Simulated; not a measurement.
# LaSnAu: relaxation

input.yaml:

```yaml
crystal:
  lattice:
    - [2.366346, 4.098631, 0.0]
    - [-2.366346, 4.098631, 0.0]
    - [0.0, 0.0, 7.527181]
  atoms:
    - { symbol: Sn, position: [0.6667, 0.6666, 0.47249] }
    - { symbol: Sn, position: [0.3334, 0.3333, 0.97249] }
    - { symbol: La, position: [0.0, 0.0, 0.2498] }
    - { symbol: La, position: [0.0, 0.0, 0.7498] }
    - { symbol: Au, position: [0.6667, 0.6666, 0.07] }
    - { symbol: Au, position: [0.3334, 0.3333, 0.57] }
  symmetry: { tolerance: 0.0003 }
kpoints:
  mp_grid: { grid: [5, 5, 3], shift: [0, 0, 0] }
magnetization:
  spin_polarized: false
scf:
  occupations: { method: fermi_dirac }
  max_iter: 5
hamiltonian:
  pseudopotentials: { kind: paw }
  xc: r2scan
basis:
  ecutwfc: 500
output:
  forces: true
  stress: true
  eigenvalues: true
relax:
  max_steps: 40
  cell: {}
```

The command:

```bash
dft run input.yaml --threads 1 --pin off --max-ram 2560MiB --backend cpu --events-out ev --progress --plain --runs-dir out
```

Origin of the cell: a known structure type with other elements, at an estimated volume, so it need not be a known compound.

The smearing width isn't typed, so it takes its default of 0.1 eV.

Output (shortened):

```
Warning: the atoms were moved onto the symmetric positions of the space group found under crystal.symmetry.tolerance 3.0e-4 (fractional; no operation is sought that the atoms, as they stand i […]
The last accepted step is kept in <dir> (removed where the run ends without a failure and the disk answers)
Pseudopotentials: kind: paw
Pseudopotential: Sn, paw, valence charge 14, recommended cutoff 500 eV (meta_gga), Sn.paw
Pseudopotential: La, paw, valence charge 11, recommended cutoff 500 eV (meta_gga), La.paw
Pseudopotential: Au, paw, valence charge 19, recommended cutoff 500 eV (meta_gga), Au.paw
Functional definition: r2SCAN
  exchange = r2scan_x(k0 = k0, k1 = k1, a1 = a1)
  correlation = r2scan_c
Crystal: 6 atoms, lattice volume = 146.009 Å³
Basis set: ecut = 500 eV, 3705 PW (Γ), exchange–correlation on 144×144×240 points (64 copies of the dense FFT grid, shifted against one another)
[… 13 lines left out …]
Initial density: superposition of atomic densities (neutral atoms: chi_scale 0, normalization atom), corrected by the library's trained network
Functional: x = r2scan, c = r2scan; τ floored in thin density (d = 2e-4 eV/Å³)
SCF iter   1: F=—  HF=-50939.002926 eV  Δρ=1.19e-2  dr2=4.15e-1  dr2_τ=5.15e-2
SCF iter   2: F=—  HF=-50939.091270 eV  Δρ=4.22e-3  dr2=3.89e-2  dr2_τ=9.88e-3
SCF iter   3: F=—  HF=-50939.088402 eV  Δρ=1.74e-3  dr2=5.45e-3  dr2_τ=3.95e-4
SCF iter   4: F=—  HF=-50939.089538 eV  Δρ=5.61e-4  dr2=4.76e-4  dr2_τ=2.27e-5
SCF iter   5: F=—  HF=-50939.089842 eV  Δρ=1.20e-4  dr2=2.16e-5  dr2_τ=1.29e-6
Error: did not converge after 5 iterations: dr2 = 2.16e-5 (threshold 1.00e-7), under the density mixer `msr1`, which `scf.mixing.algorithm: auto` chose by the deck's other keys (type `scf.mixing.algorithm: msr1` to keep it); […]
```

Question: Why did it fail?

Answer: It holds too few SCF iterations: `scf.max_iter` typed as 5. No converged result was reached.

It ran for 23 s on 1 thread of Arm Neoverse V1 (shared host), peak memory 0.61 GiB, from the program's own first density.
